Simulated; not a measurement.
Method: DFT PBE, scalar-relativistic, plane waves, PAW. Settings: cutoff 420 eV, Γ-centred meshes spaced at most about 0.3 Å⁻¹, and about 0.25 Å⁻¹ or finer for metals (2π included), Gaussian smearing. No spin polarisation in the final relaxations.

Each of these unrelaxed guesses is relaxed in cell and atoms within its symmetry. A guess keeps its type if space group and coordination stay and the shape of the cell changes little (axis ratios within about 15 %, angles within 6°); the volume may change.

1. Sn3TePt

```cif
data_structure
_symmetry_space_group_name_H-M 'Pm-3m'
_symmetry_Int_Tables_number 221
_cell_length_a 5.0303
_cell_length_b 5.0303
_cell_length_c 5.0303
_cell_angle_alpha 90.000
_cell_angle_beta 90.000
_cell_angle_gamma 90.000
_cell_volume 127.28
loop_
_atom_site_label
_atom_site_type_symbol
_atom_site_symmetry_multiplicity
_atom_site_Wyckoff_symbol
_atom_site_fract_x
_atom_site_fract_y
_atom_site_fract_z
_atom_site_occupancy
Sn1 Sn 3 c 0.50000 0.50000 0.00000 1
Te1 Te 1 a 0.00000 0.00000 0.00000 1
Pt1 Pt 1 b 0.50000 0.50000 0.50000 1
```

2. ZrSc3F2

```cif
data_structure
_symmetry_space_group_name_H-M 'P4mm'
_symmetry_Int_Tables_number 99
_cell_length_a 4.5041
_cell_length_b 4.5041
_cell_length_c 5.5934
_cell_angle_alpha 90.000
_cell_angle_beta 90.000
_cell_angle_gamma 90.000
_cell_volume 113.47
loop_
_atom_site_label
_atom_site_type_symbol
_atom_site_symmetry_multiplicity
_atom_site_Wyckoff_symbol
_atom_site_fract_x
_atom_site_fract_y
_atom_site_fract_z
_atom_site_occupancy
Zr1 Zr 1 a 0.00000 0.00000 0.03569 1
Sc1 Sc 1 b 0.50000 0.50000 0.14755 1
Sc2 Sc 1 a 0.00000 0.00000 0.55404 1
Sc3 Sc 1 b 0.50000 0.50000 0.70814 1
F1 F 2 c 0.50000 0.00000 0.55244 1
```

3. CsBe3Ag

```cif
data_structure
_symmetry_space_group_name_H-M 'Pm-3m'
_symmetry_Int_Tables_number 221
_cell_length_a 4.3187
_cell_length_b 4.3187
_cell_length_c 4.3187
_cell_angle_alpha 90.000
_cell_angle_beta 90.000
_cell_angle_gamma 90.000
_cell_volume 80.55
loop_
_atom_site_label
_atom_site_type_symbol
_atom_site_symmetry_multiplicity
_atom_site_Wyckoff_symbol
_atom_site_fract_x
_atom_site_fract_y
_atom_site_fract_z
_atom_site_occupancy
Cs1 Cs 1 a 0.00000 0.00000 0.00000 1
Be1 Be 3 c 0.00000 0.50000 0.50000 1
Ag1 Ag 1 b 0.50000 0.50000 0.50000 1
```

4. Hf4Te

```cif
data_structure
_symmetry_space_group_name_H-M 'Pm-3m'
_symmetry_Int_Tables_number 221
_cell_length_a 4.7267
_cell_length_b 4.7267
_cell_length_c 4.7267
_cell_angle_alpha 90.000
_cell_angle_beta 90.000
_cell_angle_gamma 90.000
_cell_volume 105.61
loop_
_atom_site_label
_atom_site_type_symbol
_atom_site_symmetry_multiplicity
_atom_site_Wyckoff_symbol
_atom_site_fract_x
_atom_site_fract_y
_atom_site_fract_z
_atom_site_occupancy
Hf1 Hf 1 b 0.50000 0.50000 0.50000 1
Hf2 Hf 3 c 0.00000 0.50000 0.50000 1
Te1 Te 1 a 0.00000 0.00000 0.00000 1
```

Problem. Which keep their type?

Solution. Guesses 1, 3 and 4 keep their type. Symmetry leaves only the cell edge free in guess 1, guess 3 and guess 4, so these can't change.

```csv
guess,kept,start group,end group,V start (Å³/atom),V end,"b/a and c/a, end over start",nearest neighbours start,nearest neighbours end
1,yes,Pm-3m,Pm-3m,25.5,29.6,"1.00, 1.00","Pt 6, Sn 2, Te 12","Pt 6, Sn 2, Te 12"
2,no,P4mm,P4mm,18.9,18.3,"1.00, 1.74","F 4, Sc 1/4/5, Zr 2","F 4, Sc 4/9, Zr 9"
3,yes,Pm-3m,Pm-3m,16.1,21.0,"1.00, 1.00","Ag 6, Be 2, Cs 12","Ag 6, Be 2, Cs 12"
4,yes,Pm-3m,Pm-3m,21.1,28.1,"1.00, 1.00","Hf 2/6, Te 12","Hf 2/6, Te 12"
```

Neighbours count within 15 % of an atom's shortest distance; end groups are read at 0.02 Å (0.05 Å in metals).

Spin–orbit coupling, which can matter for Hf, Pt and Te, is left out. In ZrSc3F2 P4mm an odd number of electrons in the primitive cell allows no gap without spin; a larger cell or a magnetic state could open one. A magnetic state wasn't ruled out in cells without spin, among them ZrSc3F2 P4mm, Hf4Te Pm-3m. Cells relaxed within their symmetry can be saddle points.

In counts of neighbours, a slash parts the counts of unlike sites.

Run times: 4 of the runs behind this (PBE cell relaxation; inputs of 5 to 6 atoms) needed 5.6 s to 3.1 min of wall time each, on one thread of various Arm Neoverse and Intel Xeon processors. Launch command: `dft run input.yaml --threads 1 --pin off --max-ram 2560MiB --backend cpu --events-out ev --progress --plain --runs-dir out`. The hosts were shared, so the times are rough. The program was a development build.
